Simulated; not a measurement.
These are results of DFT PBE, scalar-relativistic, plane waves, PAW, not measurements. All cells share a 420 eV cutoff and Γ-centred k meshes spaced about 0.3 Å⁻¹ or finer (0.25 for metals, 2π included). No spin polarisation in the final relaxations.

These are static total energies at zero pressure. All come from trial cells, and lower structures may exist.

**Question.** Order these relaxed structures of Ta5Cu by energy, lowest first, with the energy over the lowest of them.
A.

```
Ta Cu
1.0
     4.62452    0.00000    0.00000
    -2.31226    4.00495    0.00000
     0.00000    0.00000    5.62872
Ta Cu
5 1
Direct
  0.66667 0.33333 0.84092
  0.33333 0.66667 0.66240
  0.33333 0.66667 0.15908
  0.66667 0.33333 0.33760
  0.00000 0.00000 0.50000
  0.00000 0.00000 0.00000
```

B.

```
Ta Cu
1.0
     2.78277    0.00000    0.00000
     0.00000    2.78277    0.00000
     0.00000    0.00000   13.51875
Ta Cu
5 1
Direct
  0.50000 0.50000 0.32097
  0.50000 0.50000 0.67903
  0.00000 0.00000 0.14725
  0.00000 0.00000 0.85275
  0.00000 0.00000 0.50000
  0.50000 0.50000 0.00000
```

C.

```
Ta Cu
1.0
     3.30114    0.00000    0.00000
     0.00000    3.30114    0.00000
     0.00000    0.00000   19.07211
Ta Cu
10 2
Direct
  0.00000 0.50000 0.10869
  0.50000 0.00000 0.19313
  0.50000 0.00000 0.89131
  0.00000 0.50000 0.80687
  0.50000 0.00000 0.72067
  0.00000 0.50000 0.63118
  0.50000 0.00000 0.54364
  0.50000 0.00000 0.36882
  0.00000 0.50000 0.45636
  0.00000 0.50000 0.27933
  0.50000 0.00000 0.03283
  0.00000 0.50000 0.96717
```

D.

```
Ta Cu
1.0
     1.69125   -2.28248    0.00000
     1.69125    2.28248    0.00000
     0.00000    0.00000   27.00230
Ta Cu
10 2
Direct
  0.25000 0.75000 0.19470
  0.75000 0.25000 0.10937
  0.75000 0.25000 0.45631
  0.25000 0.75000 0.36918
  0.75000 0.25000 0.28199
  0.75000 0.25000 0.80530
  0.25000 0.75000 0.89063
  0.25000 0.75000 0.54369
  0.25000 0.75000 0.71801
  0.75000 0.25000 0.63082
  0.25000 0.75000 0.03318
  0.75000 0.25000 0.96682
```

**Answer.** C (0 meV/atom), D (33 meV/atom), B (104 meV/atom), A (138 meV/atom). Forms: C P4/nmm; D Ta and Cu ordered on bcc sites, Cmme; B Ta and Cu ordered on fcc sites, P4/mmm; A Ta and Cu ordered on bcc sites, P-3m1. Counting all near atoms (those within 1.25 times the shortest distance at each site; a plus sign parts nearer from farther groups; a slash parts the counts of unlike sites): C has Ta 14/8+6/9+5, Cu 9+5; D has Ta 12/8+6, Cu 12; B has Ta 12/4+8, Cu 12; A has Ta 8+6, Cu 8+6.

Spin–orbit coupling, which can matter for Ta, is left out. With atoms moved at random, P4/nmm came back. Without a clear test, and held by symmetry: Cmme, P4/mmm and P-3m1.

Some structure types and database cells were kept out of the candidates from the start, so a known form may be missing.

Run times: 8 of the runs behind this (PBE cell relaxation; inputs of 6 to 12 atoms) took 50 s to 22 min of wall time each (median 5.3 min), on one thread of Intel Xeon at 2.5 GHz (Skylake/Cascade Lake). Launch command: `dft run input.yaml --threads 1 --pin off --max-ram 2560MiB --backend cpu --events-out ev --progress --plain --runs-dir out`. The hosts were shared with other jobs. The program was a development build.
